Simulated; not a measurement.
W started on a Zn site in chalcopyrite ZnSnP2, 64 atoms, charge +1

Level of theory: DFT, PBEsol, PAW, plane waves.

Command:

```sh
dft run in.yaml --threads 8 --pin off --max-ram 118750MiB --runs-dir r --events-out ev --progress --plain --backend cuda --devices 0,
```

The input less its lattice and atoms (starting moments on atoms near the defect: 1 μB in all):

```yaml
crystal:
  symmetry: { detect: false }
kpoints:
  mp_grid: { grid: [1, 1, 1], shift: [0.25, 0.25, 0.25] }
hamiltonian:
  xc: pbesol
total_charge: 1
magnetization:
  spin_polarized: true
scf:
  occupations: { method: fermi_dirac, width: 0.01 }
relax:
  f_tol: 0.03
  max_steps: 80
  escape_saddle: false
  adjacent_minimum: "off"
output:
  forces: true
  eigenvalues: true
  populations: true
  charged_corrections: { epsilon: 10 }
```

Start:

```
Zn W Sn P
1.0
    11.24383   -0.00024   -0.00005
    -0.00024   11.24383   -0.00005
    -0.00005   -0.00005   11.28096
Zn W Sn P
15 1 16 32
Direct
  0.00136 0.00062 0.99939
  0.00013 0.50060 0.00047
  0.49959 0.00037 0.00069
  0.49634 0.50219 0.99953
  0.99849 0.25383 0.24940
  0.99784 0.75032 0.24809
  0.49892 0.74978 0.24970
  0.25027 0.00134 0.74815
  0.24958 0.50031 0.74943
  0.75208 0.99818 0.75029
  0.75407 0.49912 0.75187
  0.25037 0.25206 0.49974
  0.25273 0.75055 0.49856
  0.74782 0.25069 0.50101
  0.74958 0.75034 0.50064
  0.49945 0.24993 0.25252
  0.00076 0.00223 0.49902
  0.00082 0.50158 0.50090
  0.50150 0.99655 0.49822
  0.50123 0.50070 0.50152
  0.25153 0.99930 0.24799
  0.25025 0.50015 0.25057
  0.74885 0.99886 0.25049
  0.74756 0.50144 0.25179
  0.24857 0.25106 0.99713
  0.25351 0.74774 0.99869
  0.74644 0.24767 0.99890
  0.75205 0.75006 0.00090
  0.99888 0.24931 0.74791
  0.00071 0.75012 0.75033
  0.50142 0.25053 0.74817
  0.50347 0.75153 0.75074
  0.11323 0.12370 0.12323
  0.11149 0.62402 0.12681
  0.61366 0.12680 0.12883
  0.61297 0.62671 0.12400
  0.13485 0.12465 0.62707
  0.13707 0.62708 0.62452
  0.63836 0.12465 0.62447
  0.63861 0.62389 0.62420
  0.38905 0.37461 0.12284
  0.38387 0.87665 0.12620
  0.88759 0.37323 0.12385
  0.88591 0.87568 0.12348
  0.37676 0.13593 0.37481
  0.37536 0.63678 0.37570
  0.87616 0.13462 0.37526
  0.87412 0.63750 0.37597
  0.12343 0.36232 0.37496
  0.12521 0.86380 0.37674
  0.62510 0.36241 0.37357
  0.62221 0.86430 0.37359
  0.37496 0.11368 0.87570
  0.37413 0.61224 0.87387
  0.87604 0.11052 0.88002
  0.87544 0.61206 0.87411
  0.36221 0.37587 0.62324
  0.36243 0.87233 0.62365
  0.85940 0.37671 0.62445
  0.86335 0.87625 0.62587
  0.12502 0.38474 0.87837
  0.12259 0.88691 0.87656
  0.62658 0.38693 0.87415
  0.62487 0.88559 0.87306
```

Steps:

| step | energy less the first (eV) | largest force component (eV/Å) |
| --- | --- | --- |
| start | 0.000 | 0.897 |
| 1 | -0.421 | 0.406 |
| 2 | -0.493 | 0.086 |
| 3 | -0.505 | 0.017 |

A structure on the way, about -0.42 eV from the start:

```
Zn W Sn P
1.0
    11.24383   -0.00024   -0.00005
    -0.00024   11.24383   -0.00005
    -0.00005   -0.00005   11.28096
Zn W Sn P
15 1 16 32
Direct
  0.00103 0.00075 0.99701
  0.99915 0.50168 0.99920
  0.49746 0.99925 0.99929
  0.49785 0.50049 0.00061
  0.99725 0.25370 0.24810
  0.99912 0.74922 0.24919
  0.50047 0.74813 0.24978
  0.25027 0.00029 0.74686
  0.25018 0.50058 0.74959
  0.75168 0.99805 0.74951
  0.75360 0.49784 0.75161
  0.24940 0.25384 0.49888
  0.25175 0.74949 0.49955
  0.74917 0.24935 0.50158
  0.75036 0.74865 0.50186
  0.49877 0.25024 0.24989
  0.99999 0.99951 0.50005
  0.00109 0.50095 0.50103
  0.50438 0.99899 0.50339
  0.49702 0.50334 0.50473
  0.24499 0.99740 0.24611
  0.24733 0.50233 0.25203
  0.75312 0.99844 0.25249
  0.75485 0.50158 0.24611
  0.24759 0.24599 0.99626
  0.24656 0.75166 0.00056
  0.75241 0.25402 0.99831
  0.75261 0.74916 0.00070
  0.99954 0.24959 0.75066
  0.00078 0.75162 0.75031
  0.50046 0.25033 0.75076
  0.50040 0.74975 0.75241
  0.11051 0.12490 0.12323
  0.11132 0.62580 0.12375
  0.60990 0.12787 0.12708
  0.61332 0.62445 0.12401
  0.13761 0.12559 0.62411
  0.13717 0.62625 0.62590
  0.63786 0.12624 0.62700
  0.63861 0.62531 0.62843
  0.38863 0.37267 0.12607
  0.38676 0.87334 0.12535
  0.88638 0.37664 0.12415
  0.88963 0.87549 0.12462
  0.37538 0.13839 0.37210
  0.37568 0.63694 0.37566
  0.87641 0.13766 0.37565
  0.87532 0.63705 0.37685
  0.12227 0.36231 0.37364
  0.12523 0.86188 0.37578
  0.62325 0.36140 0.37275
  0.62443 0.86106 0.37451
  0.37556 0.11202 0.87190
  0.37295 0.61200 0.87674
  0.87532 0.11215 0.87489
  0.87495 0.61303 0.87302
  0.36235 0.37351 0.62571
  0.36329 0.87258 0.62385
  0.86290 0.37472 0.62460
  0.86334 0.87467 0.62486
  0.12394 0.38812 0.87507
  0.12543 0.88755 0.87465
  0.62473 0.38765 0.87478
  0.62711 0.88672 0.87680
```

End:

```xyz
64
Lattice="11.2438 -0.0002 -0.0001 -0.0002 11.2438 -0.0001 -0.0001 -0.0001 11.2810" Properties=species:S:1:pos:R:3 pbc="T T T"
Zn   11.2362   11.2315   11.2564
Zn   11.2363    5.6366   11.2619
Zn    5.5779   11.2248   11.2647
Zn    5.6561    5.6412   11.2694
Zn   11.2393    2.8053    2.8048
Zn   11.2308    8.4222    2.8427
Zn    5.6177    8.4270    2.8223
Zn    2.8091   11.2283    8.4313
Zn    2.8141    5.6194    8.4580
Zn    8.4366   11.2347    8.4568
Zn    8.4408    5.6106    8.4535
Zn    2.7808    2.8606    5.6294
Zn    2.8116    8.4276    5.6462
Zn    8.4614    2.7659    5.6509
Zn    8.4174    8.4378    5.6527
W     5.6094    2.8040    2.8281
Sn    0.0048    0.0062    5.6448
Sn    0.0126    5.6340    5.6504
Sn    5.6567   11.2324    5.6678
Sn    5.5997    5.6521    5.6783
Sn    2.7751   11.2217    2.7950
Sn    2.7987    5.6473    2.8242
Sn    8.4501   11.2272    2.8299
Sn    8.4619    5.6414    2.8001
Sn    2.8013    2.7839   11.2550
Sn    2.7955    8.4475    0.0088
Sn    8.4456    2.8440   11.2598
Sn    8.4550    8.4356    0.0152
Sn    0.0140    2.8124    8.4549
Sn    0.0043    8.4409    8.4648
Sn    5.6249    2.8133    8.4680
Sn    5.6262    8.4364    8.5022
P     1.2494    1.3962    1.3857
P     1.2376    7.0396    1.4030
P     6.8450    1.4359    1.4247
P     6.8944    7.0331    1.4067
P     1.5635    1.4123    7.0332
P     1.5479    7.0335    7.0659
P     7.1731    1.4158    7.0689
P     7.1707    7.0399    7.0791
P     4.3972    4.1921    1.4229
P     4.3497    9.8307    1.4193
P     9.9885    4.2229    1.4028
P    10.0056    9.8310    1.4205
P     4.2185    1.5581    4.2057
P     4.2188    7.1701    4.2401
P     9.8544    1.5383    4.2275
P     9.8279    7.1661    4.2625
P     1.3804    4.0869    4.2068
P     1.3992    9.6923    4.2379
P     7.0069    4.0565    4.2037
P     7.0169    9.6927    4.2240
P     4.2047    1.2521    9.8394
P     4.1947    6.8777    9.8920
P     9.8322    1.2662    9.8555
P     9.8258    6.8921    9.8511
P     4.0740    4.2030    7.0500
P     4.0891    9.8168    7.0468
P     9.7055    4.2105    7.0357
P     9.7023    9.8328    7.0429
P     1.4107    4.3664    9.8762
P     1.4120    9.9842    9.8591
P     7.0251    4.3631    9.8633
P     7.0486    9.9869    9.9015
```

The run converged.

Time: 12 s of wall time on one NVIDIA GB300 with 8 processor threads, on a host shared with other runs; peak host memory 2.2 GiB.

Question: How much energy did the relaxation gain, and which atom moved most?

Answer: 0.50 eV in 3 steps, from a start with small random displacements; atom 27 (Sn) moved 0.08 Å, the median atom 0.03 Å (drift of the whole cell removed).

The moment started at 1 μB and ended at 1.0 μB; no other spin state is shown. The one k point has no symmetry partners, which can distort the end along one axis.
